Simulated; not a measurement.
# InGaN2: the band gap up the ladder of functionals

An exercise on one series of results from a longer session: the logs are not shown, and one member is left open.

Code: an electronic-structure code. PAW datasets, plane waves. No spin polarisation and no zero-point or thermal motion; the cell was built from a prototype and may be hypothetical.

### Starting point

The cell was relaxed beforehand with r2SCAN.

It is tetragonal, P-4m2 (No. 115); a = 3.342 Å, c = 9.569 Å in the conventional setting, 13.36 Å³ an atom. Near Ga stand 4 N at 1.97–1.98 Å; near N stand 4 Ga at 1.98 Å; near N stand 2 Ga at 1.97 Å and 2 In at 2.14 Å; near In stand 4 N at 2.14 Å; near N stand 4 In at 2.14 Å.

As a file:

```cif
data_structure
_symmetry_space_group_name_H-M 'P 1'
_symmetry_Int_Tables_number 1
_cell_length_a 3.3425
_cell_length_b 3.3425
_cell_length_c 9.5690
_cell_angle_alpha 90.000
_cell_angle_beta 90.000
_cell_angle_gamma 90.000
_cell_volume 106.91
loop_
_atom_site_label
_atom_site_type_symbol
_atom_site_fract_x
_atom_site_fract_y
_atom_site_fract_z
_atom_site_occupancy
Ga1 Ga 0.50000 0.00000 0.88932 1
N1 N 0.50000 0.50000 0.00000 1
Ga2 Ga 0.00000 0.50000 0.11068 1
N2 N 0.00000 0.00000 0.22055 1
In1 In 0.50000 0.00000 0.36082 1
N3 N 0.50000 0.50000 0.50000 1
In2 In 0.00000 0.50000 0.63918 1
N4 N 0.00000 0.00000 0.77945 1
```

Set-up of the first run:

Contents of input.yaml:

```yaml
crystal:
  lattice:
    - [3.3424600742, 0.0, 0.0]
    - [0.0, 3.3424600742, 0.0]
    - [0.0, 0.0, 9.5690164997]
  atoms:
    - { symbol: Ga, position: [0.5, 0.0, 0.8893246018] }
    - { symbol: "N", position: [0.5, 0.5, 0.0] }
    - { symbol: Ga, position: [0.0, 0.5, 0.1106753982] }
    - { symbol: "N", position: [0.0, 0.0, 0.2205473192] }
    - { symbol: In, position: [0.5, 0.0, 0.3608180654] }
    - { symbol: "N", position: [0.5, 0.5, 0.5] }
    - { symbol: In, position: [0.0, 0.5, 0.6391819346] }
    - { symbol: "N", position: [0.0, 0.0, 0.7794526808] }
kpoints:
  mp_grid: { grid: [8, 8, 4] }
  band_path:
    path:
      - [[0.0, 0.0, 0.0], [0.0, 0.5, 0.0], [0.5, 0.5, -6.591751825746e-33], [0.0, 0.0, 0.0], [5.643796212851e-50, 0.0, 0.5], [5.643796212851e-50, 0.5, 0.5], [0.5, 0.5, 0.5], [5.643796212851e-50, 0.0, 0.5]]
      - [[0.0, 0.5, 0.0], [5.643796212851e-50, 0.5, 0.5]]
      - [[0.5, 0.5, -6.591751825746e-33], [0.5, 0.5, 0.5]]
    npoints: 10
hamiltonian:
  xc: pbe
scf:
  occupations: { method: fermi_dirac, width: 0.02 }
  n_extra_bands: 6
output:
  forces: true
  stress: true
  eigenvalues: true
```

Command:

```
dft run input.yaml --threads 4 --pin off --max-ram 6451MiB --backend cpu --events-out ev --progress --plain --runs-dir out
```

Steps of the session up to this table: PBE band path; r2SCAN at the same geometry; Single point with HSE06; PBE+SOC; PBE0.

One table of the session follows, with a row left open; its other results are not shown here.

| level | gap (eV) |
| --- | --- |
| PBE | 0.32 |
| r2SCAN | 0.63 |
| HSE06 | 1.36 |
| PBE+SOC | ? |
| PBE0 | 2.03 |

Estimate the missing values for PBE+SOC.

The run gave: gap (eV): 0.31. In the column «gap (eV)» it is the lowest.

Meshes: PBE 8×8×4, r2SCAN 8×8×4, HSE06 4×4×2, PBE+SOC 8×8×4, PBE0 4×4×2

What this shows: PBE+SOC gives the least gap, 0.31 eV, and PBE0 the largest, 2.03 eV. Against HSE06, PBE is short by 1.04 eV, at 23 % of it, and r2SCAN 46 %. PBE0 lies 0.67 eV above HSE06, which differs from it by screening the long-range exchange.

To keep in mind: Warnings in the runs' records: stress scf threshold loose, stress exchange threshold loose.

Time and hardware: 5 timed runs behind this (inputs of 8 atoms) needed 20 s to 4.3 min of wall time each (median 1.9 min), on 4 threads of Intel Xeon at 2.5 GHz (Skylake/Cascade Lake). Among them: PBE band structure, 20 s; r2SCAN single point, 36 s; HSE06 single point, 4.3 min; PBE0 single point, 4.3 min. The times give a sense of scale, and aren't a controlled comparison. The hosts were shared, and the program was a development build.
